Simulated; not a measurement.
All cells: G0W0@PBE, full frequency by contour deformation, all-electron datasets in plane waves (scalar-relativistic, Gaussian nuclei); response cutoff 200 eV, empty bands to 200 eV, primitive cells on a 4×4×4 mesh, no spin-orbit coupling. Band edges are those of the mesh. The mesh is coarse, the sums aren't at the basis limit and many cells are compressed or hypothetical, so the values aren't those of the ambient crystals.

(1) Which cell has the G0W0 gap between the Kohn-Sham band edges equal to 13.48 eV?
A.
```cif
data_structure
_symmetry_space_group_name_H-M 'P 1'
_symmetry_Int_Tables_number 1
_cell_length_a 4.1436
_cell_length_b 4.1436
_cell_length_c 4.1436
_cell_angle_alpha 60.000
_cell_angle_beta 60.000
_cell_angle_gamma 60.000
_cell_volume 50.31
loop_
_atom_site_label
_atom_site_type_symbol
_atom_site_fract_x
_atom_site_fract_y
_atom_site_fract_z
_atom_site_occupancy
Bi1 Bi 0.00000 0.00000 0.00000 1
F1 F 0.25000 0.25000 0.25000 1
F2 F 0.50000 0.50000 0.50000 1
F3 F 0.75000 0.75000 0.75000 1
```
B.
```
CELL_PARAMETERS angstrom
0.00000 2.32083 2.32083
2.32083 0.00000 2.32083
2.32083 2.32083 0.00000
ATOMIC_POSITIONS crystal
Ca 0.00000 0.00000 0.00000
O 0.50000 0.50000 0.50000
```
C.
```yaml
crystal:
  lattice:
    - [0.00000, 2.01300, 2.01300]
    - [2.01300, 0.00000, 2.01300]
    - [2.01300, 2.01300, 0.00000]
  atoms:
    - { symbol: Li, position: [0.00000, 0.00000, 0.00000] }
    - { symbol: F, position: [0.50000, 0.50000, 0.50000] }
```

Answers

(1) C. The others: BiF3 5.26 eV, CaO 5.78 eV.

Model cells at fixed atoms, which needn't be the relaxed known crystals.
